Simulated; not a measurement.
The calculation used DFT PBE, scalar-relativistic, plane waves, PAW. All cells share a 420 eV cutoff and Γ-centred k meshes spaced at most about 0.3 Å⁻¹ (about 0.25 or finer for metals, 2π included). No spin polarisation.

Energies over the elements count from the elements' standard structures at the same level (N₂ as a molecule), with no fitted energy shifts.

All energies are static (0 K, no zero-point motion). Only the structures computed here compete, so a lower one can exist. Spin–orbit coupling, which can matter for Ta, is left out.

A search for Ta3Si3N gave 8 distinct relaxed structures. Coordination counts Si or Ta atoms around N (for each partner element, those within 1.25 times its shortest distance or 1.15 times the sum of covalent radii, where it is the nearest in units of that sum or under 1.3; a plus sign parts groups by distance over the sum of covalent radii). Cells relaxed within their symmetry can be saddle points.

Q: What is the best candidate for Ta3Si3N?

A: The one with space group R3m (No. 160), reached from: Zn3SbN3 type (Cm), changed on relaxing. It has a = 7.787 Å, c = 5.681 Å, 14.2 Å³/atom, no gap on the mesh. Around Ta lie 1 N at 2.21 Å, 6 Si at 2.61–2.91 Å and 6 Ta at 2.98–3.08 Å; Si has 1 N at 2.08 Å, 6 Ta at 2.61–2.91 Å and 2 Si at 2.66 Å; N has 3 Si at 2.08 Å and 3 Ta at 2.21 Å. Its energy over the elements is −0.38 eV/atom. Whether it is stable depends on the other phases of the system, which aren't compared here. An observed structure of this formula, if there is one, may be missing.

```xyz
7
Lattice="3.8936 2.2480 1.8938 -3.8936 2.2480 1.8938 0.0000 -4.4959 1.8938" Properties=species:S:1:pos:R:3 pbc="T T T"
Ta   -1.4915   -0.8611    2.4043
Ta    0.0000    1.7222    2.4043
Ta    1.4915   -0.8611    2.4043
Si   -2.5655    1.4812    1.5214
Si    0.0000   -2.9624    1.5214
Si    2.5655    1.4812    1.5214
N     0.0000    0.0000    1.0272
```

Q: How much higher is the P-62m structure with 16.1 Å³/atom and coordination N 6 (reached from: a cell proposed by chemical analogy)?

A: 180 meV/atom. It has no gap on its mesh.

Q: How much higher is the Pm structure with 17.1 Å³/atom and coordination N 3+2 (reached from: Cd3AsI3 type (Pm))?

A: 249 meV/atom. It has no gap on its mesh. It holds Si–Si chains (shortest 2.48 Å).
